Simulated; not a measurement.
**Structure optimisation: thallium, dhcp**

Level of theory: DFT, r2SCAN, plane waves (500 eV) with PAW, scalar-relativistic. The PAW files were generated under PBE, with cores re-solved for the functional.

k-point mesh 11×11×3, Fermi-Dirac smearing 0.1 eV, no spin polarisation. Cell and atoms relax.

Starting structure:

```
Tl
1.0
     3.40996    0.00000    0.00000
    -1.70498    2.95311    0.00000
     0.00000    0.00000   11.13693
Tl
4
Direct
  0.00000 0.00000 0.00000
  0.00000 0.00000 0.50000
  0.33333 0.66667 0.25000
  0.66667 0.33333 0.75000
```

Question: What cell does the relaxation end in?

Answer: P6_3/mmc with a = 3.498 Å, c = 11.298 Å (c/a = 3.230); 29.92 Å³ per atom against 28.04 at the start (6.7 %).

Question: How much energy does the relaxation gain?

Answer: 13.8 meV per atom.

The r2SCAN relaxation behind this (4 atoms in its input) took 98 s of wall time on one thread of Intel Xeon Platinum 8259CL (Skylake/Cascade Lake). The host was shared, so the time is rough. The program was a development build.
